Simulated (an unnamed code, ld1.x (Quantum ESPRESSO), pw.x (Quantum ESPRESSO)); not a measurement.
# pw.x on fcc Pt: one setting changed

Potential: norm-conserving Troullier–Martins (Kleinman–Bylander form), ld1.x (Quantum ESPRESSO) 7.5, PBE; core [Xe] 4f14, reference 5d9 6s1 6p0; waves: 6p (bound, empty): rc 3.65 bohr; 5d (bound): rc 1.40 bohr; 5f channel at 0.05 Ry: rc 3.95 bohr; 6s (bound): rc 2.20 bohr; local part: the s channel; core correction: Bessel-smoothed model core inside 1.45 bohr.

The reference run (k-mesh 14³, cutoffs 100/400 Ry, Fermi–Dirac 0.01 Ry, mixing_beta 0.4, conv_thr 1e-9, no spin) gives 2.81 GPa at 15.640 Å³/atom, where all-electron LAPW gives 0.53 GPa. This run, with its own iteration cap, changes ecutwfc (ecutrho with it) to 3, a wrong or extreme entry chosen on purpose.

```
&control
  calculation='scf', prefix='x', pseudo_dir='./', outdir='./tmp', tstress=.true., disk_io='none'
/
&system
  ibrav=0, nat=1, ntyp=1, ecutwfc=3, ecutrho=12, nbnd=12,
  occupations='smearing', smearing='fd', degauss=0.01
/
&electrons
  conv_thr=1e-09, mixing_beta=0.4, electron_maxstep=70
/
ATOMIC_SPECIES
Pt 1.0 Pt.UPF
CELL_PARAMETERS angstrom
  0.00000000 1.98488607 1.98488607
  1.98488607 0.00000000 1.98488607
  1.98488607 1.98488607 0.00000000
ATOMIC_POSITIONS crystal
Pt 0.0000 0.0000 0.0000
K_POINTS automatic
14 14 14 0 0 0
```

```bash
pw.x < Pt.scf.in > Pt.scf.out
```

How does the run end?

It stops with "memory_report: more bands than PWs!".

```
Message from routine setup:
     using ibrav=0 with symmetry is DISCOURAGED, use correct ibrav instead
     lattice parameter (alat)  =       5.3046  a.u.
     unit-cell volume          =     105.5440 (a.u.)^3
     number of electrons       =        10.00
     number of Kohn-Sham states=           12
     kinetic-energy cutoff     =       3.0000  Ry
     charge density cutoff     =      12.0000  Ry
     scf convergence threshold =      1.0E-09
     Exchange-correlation= PBE
     number of k points=   104  Fermi-Dirac smearing, width (Ry)=  0.0100
     Error in routine memory_report (1):
     more bands than PWs!
```

Run time: one of the runs behind this took 2.1 s (wall time) on one thread of Arm Neoverse V1. The host was shared with other jobs, which can slow a run.
